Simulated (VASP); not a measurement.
# InP (F-43m) in VASP: settings compared, part 2 of 2

VASP 6.6.1. The steps go on from the part before.

## 3. Single point, PBEsol+D4

This run uses another cell than the first one, of 24.95 Å³/atom.

File INCAR:

```
  PREC = Accurate
  ENCUT = 500
  EDIFF = 1E-6
  ISMEAR = -1
  SIGMA = 0.05
  LREAL = F
  LASPH = T
  NELM = 120
  ALGO = Normal
  ISIF = 2
  LWAVE = F
  LCHARG = F
  GGA = PS
  IVDW = 13
  NBANDS = 16
  GGA_COMPAT = F
```

File KPOINTS:

```
Automatic mesh
0
Gamma
  8 8 8
```

File POSCAR:

```
InP
1.0
    0.0000000000      2.9220479890      2.9220479890
    2.9220479890      0.0000000000      2.9220479890
    2.9220479890      2.9220479890      0.0000000000
In P
1 1
Direct
    0.0000000000      0.0000000000      0.0000000000
    0.7500000000      0.7500000000      0.7500000000
```

Potentials or basis: VASP PAW PBE potentials, release 64 (In_d, P).

Started as:

```console
cat potpaw_PBE.64/In_d/POTCAR potpaw_PBE.64/P/POTCAR > POTCAR
mpirun -np 1 vasp_std > vasp.out
```

OUTCAR:

```text
PREC = Accurate
   ENCUT = 500
   EDIFF = 1E-6
   ISMEAR = -1
   LREAL = F
   LASPH = T
   NELM = 120
   ISIF = 2
   GGA = PS
   IVDW = 13

 ion  position               nearest neighbor table
   1  0.000  0.000  0.000-   2 2.53   2 2.53   2 2.53   2 2.53
   2  0.750  0.750  0.750-   1 2.53   1 2.53   1 2.53   1 2.53

  LATTYP: Found a face centered cubic cell.
 ALAT       =     5.8440959780

  Lattice vectors:

 A1 = (   0.0000000000,   2.9220479890,   2.9220479890)
 A2 = (   2.9220479890,   0.0000000000,   2.9220479890)
 A3 = (   2.9220479890,   2.9220479890,   0.0000000000)

Analysis of symmetry for initial positions (statically):
=====================================================================
 Subroutine PRICEL returns:
 Original cell was already a primitive cell.

 Routine SETGRP: Setting up the symmetry group for a
 face centered cubic supercell.

 Subroutine GETGRP returns: Found 24 space group operations
 (whereof 24 operations were pure point group operations)
 out of a pool of 48 trial point group operations.

The static configuration has the point symmetry T_d .

Analysis of symmetry for dynamics (positions and initial velocities):
=====================================================================
 Subroutine PRICEL returns:
 Original cell was already a primitive cell.

 Routine SETGRP: Setting up the symmetry group for a
 face centered cubic supercell.

 Subroutine GETGRP returns: Found 24 space group operations
 (whereof 24 operations were pure point group operations)
 out of a pool of 48 trial point group operations.

The dynamic configuration has the point symmetry T_d .

 Subroutine INISYM returns: Found 24 space group operations
 (whereof 24 operations are pure point group operations),
 and found     1 'primitive' translations

----------------------------------------------------------------------------------------

                                     Primitive cell

  volume of cell :      49.8990

  direct lattice vectors                    reciprocal lattice vectors
     0.000000000  2.922047989  2.922047989    -0.171112864  0.171112864  0.171112864
     2.922047989  0.000000000  2.922047989     0.171112864 -0.171112864  0.171112864
     2.922047989  2.922047989  0.000000000     0.171112864  0.171112864 -0.171112864

  length of vectors
     4.132399896  4.132399896  4.132399896     0.296376174  0.296376174  0.296376174

  position of ions in fractional coordinates (direct lattice)
     0.000000000  0.000000000  0.000000000
     0.750000000  0.750000000  0.750000000

  ion indices of the primitive-cell ions
   primitive index   ion index
                 1           1
                 2           2

----------------------------------------------------------------------------------------

 KPOINTS: Automatic mesh

Automatic generation of k-mesh.
 Grid dimensions read from file:
 generate k-points for:    8    8    8

 Generating k-lattice:

  Cartesian coordinates                     Fractional coordinates (reciprocal lattice)
    -0.021389108  0.021389108  0.021389108     0.125000000  0.000000000  0.000000000
     0.021389108 -0.021389108  0.021389108     0.000000000  0.125000000  0.000000000
     0.021389108  0.021389108 -0.021389108     0.000000000  0.000000000  0.125000000

  Length of vectors
     0.037047022  0.037047022  0.037047022

  Shift w.r.t. Gamma in fractional coordinates (k-lattice)
     0.000000000  0.000000000  0.000000000

 Subroutine IBZKPT returns following result:
 ===========================================

 Found     29 irreducible k-points:

 Following reciprocal coordinates:
            Coordinates               Weight
  0.000000  0.000000  0.000000      1.000000
  0.125000  0.000000  0.000000      8.000000
  0.250000  0.000000  0.000000      8.000000
  0.375000  0.000000  0.000000      8.000000
  0.500000  0.000000  0.000000      4.000000
  0.125000  0.125000  0.000000      6.000000
[... 16 lines left out ...]
  0.500000  0.250000  0.125000     48.000000
 -0.375000  0.250000  0.125000     24.000000
 [... further k-points ...]
   k-points           NKPTS =     29   k-points in BZ     NKDIM =     29   number of bands    NBANDS=     16
   number of dos      NEDOS =    301   number of ions     NIONS =      2
   total plane-waves  NPLWV =  27000
   dimension x,y,z NGX =    30 NGY =   30 NGZ =   30
   dimension x,y,z NGXF=    60 NGYF=   60 NGZF=   60
   ions per type =               1   1
   NGX,Y,Z   is equivalent  to a cutoff of  12.07, 12.07, 12.07 a.u.
   NGXF,Y,Z  is equivalent  to a cutoff of  24.14, 24.14, 24.14 a.u.
 SYSTEM =  unknown system
   PREC   = accura    normal or accurate (medium, high low for compatibility)
   ISTART =      0    job   : 0-new  1-cont  2-samecut
   ICHARG =      2    charge: 1-file 2-atom 10-const
   ISPIN  =      1    spin polarized calculation?
   LNONCOLLINEAR =      F non collinear calculations
   LSORBIT =      F    spin-orbit coupling
   LASPH  =      T    aspherical Exc in radial PAW
   ENCUT  =  500.0 eV  36.75 Ry    6.06 a.u.   7.53  7.53  7.53*2*pi/ulx,y,z
   NELM   =    120;   NELMIN=  2; NELMDL= -5     # of ELM steps
   EDIFF  = 0.1E-05   stopping-criterion for ELM
   LREAL  =      F    real-space projection
   EDIFFG = 0.1E-04   stopping-criterion for IOM
   NSW    =      0    number of steps for IOM
   IBRION =     -1    ionic relax: 0-MD 1-quasi-New 2-CG
   NFREE  =      0    steps in history (QN), initial steepest desc. (CG)
   ISIF   =      2    stress and relaxation
   ISYM   =      2    0-nonsym 1-usesym 2-fastsym
   POTIM  = 0.5000    time-step for ionic-motion
   TEBEG  =    0.0;   TEEND  =   0.0 temperature during run
   PSTRESS=    0.0 pullay stress
   NELECT =      18.0000    total number of electrons
   NUPDOWN=      -1.0000    fix difference up-down
   EMIN   =  10.00;   EMAX   =-10.00  energy-range for DOS
   EFERMI =   0.00;   METHOD = LEGACY
   ISMEAR =    -1;   SIGMA  =   0.05  broadening in eV -4-tet -1-fermi 0-gaus
   EFERMI_NEDOS =   21; number of points for ismear=-14 and -15
   IALGO  =     38    algorithm
   IMIX   =      4    mixing-type and parameters
     AMIX     =   0.40;   BMIX     =  1.00
     AMIX_MAG =   1.60;   BMIX_MAG =  1.00
  volume/ion in A,a.u.               =      24.95       168.37
  Fermi-wavevector in a.u.,A,eV,Ry     =   1.165382  2.202253 18.478281  1.358115
  Thomas-Fermi vector in A             =   2.301909
   LORBIT       =      0    0 simple, 1 ext, 2 COOP (PROOUT), +10 PAW based schemes
   GGA     = PS    functional components
   LHFCALC =     F    Hartree Fock is set to
   AEXX    =    0.0000 exact exchange contribution
   IVDW    =    13    specifies the selected vdW correction
   LEPSILON=     F    determine dielectric tensor
   LRPA    =     F    only Hartree local field effects (RPA)
 non-spin polarized calculation
  energy-cutoff  :      500.00
  volume of cell :       49.90
 maximum number of plane-waves:      1283
   NGX = 15   NGY = 15   NGZ = 15

 number of electron      18.0000011 magnetization

 Free energy of the ion-electron system (eV)
  ---------------------------------------------------
  ext. energy  EPLUGINS =         0.00000000
  ---------------------------------------------------
  free energy    TOTEN  =        -9.15127091 eV

  energy without entropy =       -9.15126327  energy(sigma->0) =       -9.15126709

 E-fermi :   5.5490     XC(G=0):  -9.5173

 val. band max:        5.1875475342   @ k =   0.0000   0.0000   0.0000
 cond. band min:       5.8486985570   @ k =   0.0000   0.0000   0.0000
 fundamental gap:      0.6611510228
 Fermi energy:         5.5489923475

 k-point     1 :       0.0000    0.0000    0.0000
  band No.  band energies     occupation
      1      -8.9808      2.00000
      2      -8.9808      2.00000
      3      -8.9808      2.00000
      4      -8.8217      2.00000
      5      -8.8217      2.00000
      6      -6.4210      2.00000
[... 8 lines left out ...]
     15      14.6316      0.00000
     16      14.6316      0.00000
[... 419 lines left out ...]
 k-point    24 :      -0.3750    0.2500    0.1250
  band No.  band energies     occupation
      1      -9.1209      2.00000
      2      -8.9303      2.00000
      3      -8.9091      2.00000
      4      -8.8279      2.00000
      5      -8.8082      2.00000
      6      -4.3142      2.00000
[... 8 lines left out ...]
     15      15.8078      0.00000
     16      16.4932      0.00000

 [... further k-points ...]

------------------------ aborting loop because EDIFF is reached ----------------------------------------

  DFT-D4 for vdW energy calculation

  Edisp (eV):   -0.39945

  FORCE on cell =-STRESS in cart. coord.  units (eV):
  Direction    XX          YY          ZZ          XY          YZ          ZX
  --------------------------------------------------------------------------------------
  -------------------------------------------------------------------------------------
  Total      -0.00596    -0.00596    -0.00596    -0.00000    -0.00000     0.00000
  in kB      -0.19127    -0.19127    -0.19127    -0.00000    -0.00000     0.00000
  external pressure =       -0.19 kB  Pullay stress =        0.00 kB

 VOLUME and BASIS-vectors are now :
 -----------------------------------------------------------------------------
  energy-cutoff  :      500.00
  volume of cell :       49.90
      direct lattice vectors                 reciprocal lattice vectors
     0.000000000  2.922047989  2.922047989    -0.171112864  0.171112864  0.171112864
     2.922047989  0.000000000  2.922047989     0.171112864 -0.171112864  0.171112864
     2.922047989  2.922047989  0.000000000     0.171112864  0.171112864 -0.171112864

 POSITION                                       TOTAL-FORCE (eV/Angst)
 -----------------------------------------------------------------------------------
      0.00000      0.00000      0.00000        -0.000000     -0.000000     -0.000000
      4.38307      4.38307      4.38307         0.000000      0.000000      0.000000
 -----------------------------------------------------------------------------------
    total drift:                               -0.000000     -0.000000     -0.000000

  FREE ENERGIE OF THE ION-ELECTRON SYSTEM (eV)
  ---------------------------------------------------
  free  energy   TOTEN  =        -9.5507232558 eV

  energy  without entropy=       -9.5507156107  energy(sigma->0) =       -9.55071943
```

OSZICAR:

```text
N       E                     dE             d eps       ncg     rms          rms(c)
DAV:   1     0.111723754200E+03    0.11172E+03   -0.82679E+03   928   0.122E+03
DAV:   2    -0.190921231766E+01   -0.11363E+03   -0.10882E+03  1016   0.300E+02
DAV:   3    -0.936041608911E+01   -0.74512E+01   -0.74180E+01  1264   0.750E+01
DAV:   4    -0.955112783036E+01   -0.19071E+00   -0.19066E+00  1088   0.128E+01
DAV:   5    -0.956173049326E+01   -0.10603E-01   -0.10602E-01  1432   0.268E+00    0.557E+00
DAV:   6    -0.918945875804E+01    0.37227E+00   -0.57346E-01  1480   0.135E+01    0.326E+00
DAV:   7    -0.915370567463E+01    0.35753E-01   -0.14019E-01  1360   0.342E+00    0.112E+00
DAV:   8    -0.915098753194E+01    0.27181E-02   -0.14866E-02  1184   0.141E+00    0.333E-01
DAV:   9    -0.915118214017E+01   -0.19461E-03   -0.11548E-03  1176   0.367E-01    0.150E-01
DAV:  10    -0.915124477839E+01   -0.62638E-04   -0.17461E-04  1440   0.167E-01    0.978E-02
DAV:  11    -0.915127180248E+01   -0.27024E-04   -0.44031E-05  1096   0.755E-02    0.344E-02
DAV:  12    -0.915127091139E+01    0.89109E-06   -0.52748E-06  1136   0.251E-02
   1 F= -.95507233E+01 E0= -.95507194E+01  d E =-.764504E-05
```

Wall time 19 s (1 thread of Intel Xeon Platinum 8259CL at 2.50GHz (Skylake/Cascade Lake), shared host); peak memory 0.17 GiB.

Results:

```yaml
Free_energy: -9.5507 eV
Pressure: 0.0 GPa
Band_gap_on_the_k_mesh: 0.66 eV
Dispersion_energy_per_atom: -0.200 eV
```

Levels at points of the mesh, in eV from the valence-band top:
| k point | band 7 | band 8 | band 9 | band 10 | band 11 | band 12 |
| --- | --- | --- | --- | --- | --- | --- |
| (0.00, 0.00, 0.00) | 0.00 | 0.00 | 0.00 | 0.66 | 4.02 | 4.02 |
| (0.50, 0.00, 0.00) | -5.85 | -1.00 | -1.00 | 1.42 | 4.74 | 4.74 |
| (0.50, 0.50, 0.00) | -5.85 | -2.38 | -2.38 | 1.62 | 2.16 | 9.15 |

Caveat: semilocal functionals underestimate gaps, and a narrow one can read as zero; the PAW data sets were made with another functional, which shifts forces and pressure a little; spin-orbit coupling is left out, which moves the levels of the heavy elements.

## 4. Relaxation of cell and atoms, PBEsol+D4

File INCAR:

```
SYSTEM = InP
ALGO = Normal
EDIFF = 1E-7
EDIFFG = -0.01
ENCUT = 500
GGA = PS
GGA_COMPAT = .False.
IBRION = 2
ISIF = 3
ISMEAR = -1
IVDW = 13
LASPH = .True.
LCHARG = .False.
LREAL = .False.
LWAVE = .False.
NELM = 120
NELMIN = 4
NSW = 60
PREC = Accurate
SIGMA = 0.05
```

File KPOINTS:

```
k-points
0
Gamma
  8 8 8
  0 0 0
```

File POSCAR:

```
InP
1.0
    0.0000000000      2.9305000000      2.9305000000
    2.9305000000      0.0000000000      2.9305000000
    2.9305000000      2.9305000000      0.0000000000
In P
1 1
Direct
    0.0000000000      0.0000000000      0.0000000000
    0.7500000000      0.7500000000      0.7500000000
```

Started as:

```console
cat potpaw_PBE.64/In_d/POTCAR potpaw_PBE.64/P/POTCAR > POTCAR
mpirun -np 1 vasp_std > vasp.out
```

Run time: 40 s. Hardware: 1 thread of Intel Xeon Platinum 8259CL at 2.50GHz (Skylake/Cascade Lake), shared host; peak memory 0.18 GiB.

Results (log left out):

| Quantity | Value |
| --- | --- |
| Free energy | -9.5509 eV |
| Relaxed volume | 24.94 Å³/atom |
| Relaxed cell | a = 4.132 Å, b = 4.132 Å, c = 4.132 Å, α = 60.00°, β = 60.00°, γ = 60.00° |
| Space group after relaxing (to 0.1 Å) | F-43m (No. 216) |
| Energy gained by relaxing | 0.4 meV/atom |
| Ionic steps | 3 |
| Pressure after relaxing | 0.0 GPa |
| Band gap on the k mesh | 0.66 eV |
| Dispersion energy per atom | -0.200 eV |

The path:
| step | energy change (eV) | largest force (eV/Å) | pressure (GPa) | volume (Å³) |
| --- | --- | --- | --- | --- |
| 1 | 0.0000 | 0.0000 | -0.62 | 50.33 |
| 2 | -0.0006 | 0.0000 | 0.37 | 49.63 |
| 3 | -0.0009 | 0.0000 | 0.00 | 49.89 |

Final structure:
```
In P
1.0
     0.00000    2.92180    2.92180
     2.92180    0.00000    2.92180
     2.92180    2.92180    0.00000
In P
1 1
Cartesian
  0.0000 0.0000 0.0000
  4.3827 4.3827 4.3827
```

Levels at points of the mesh, in eV from the valence-band top:
```tsv
k point	band 6	band 7	band 8	band 9	band 10	band 11	band 12	band 13
(0.00, 0.00, 0.00)	-11.61	0.00	0.00	0.00	0.66	4.01	4.01	4.01
(0.50, 0.00, 0.00)	-9.83	-5.85	-1.00	-1.00	1.42	4.74	4.74	6.96
(0.50, 0.50, 0.00)	-9.16	-5.86	-2.38	-2.38	1.62	2.16	9.15	9.59
```

Caveat: semilocal functionals underestimate gaps, and a narrow one can read as zero; the PAW data sets were made with another functional, which shifts forces and pressure a little; spin-orbit coupling is left out, which moves the levels of the heavy elements. A hybrid or GW would open this gap; PBEsol tends to underestimate it.

## 5. Overview

```csv
task,level,cell,k mesh,cutoff (eV),smearing,grid for exact exchange (PRECFOCK),share of exact exchange,screening parameter,gap on the mesh (eV),pressure (GPa)
single point,HSE06,"a = 4.144 Å, angles 60.0°, 2 atoms",4 × 4 × 4,400,gaussian 0.01 eV,Normal,0.25,0.2079 1/Å,1.53,1.5
single point,PBEsol+D4,"a = 4.132 Å, angles 60.0°, 2 atoms",8 × 8 × 8,500,fermi-dirac 0.05 eV,-,-,-,0.66,0.0
relaxation of cell and atoms,PBEsol+D4,"relaxed from a = 4.144 Å, angles 60.0°, 2 atoms",8 × 8 × 8,500,fermi-dirac 0.05 eV,-,-,-,0.66,0.0
```

Alike in all rows: potentials or basis VASP PAW PBE potentials, release 64 (In_d, P); no spin polarisation.

Caveats: some runs use coarse meshes; the PAW data sets were made with another functional, which shifts forces and pressure a little; spin-orbit coupling is left out, which moves the levels of the heavy elements; semilocal functionals underestimate gaps, and a narrow one can read as zero (at least some runs).

Absolute energies hang on the potentials; compare differences alone.

## 6. Against experiment

Step 3. A measured gap of InP is 1.4236 eV (direct; 1.6 K; a printed reference work, data compilation); the calculated 0.66 eV misses it by -0.76 eV. Spin-orbit coupling on In is left out. The value is that of PBEsol+D4, without temperature or zero-point motion. Semilocal functionals fall short of measured gaps as a rule.
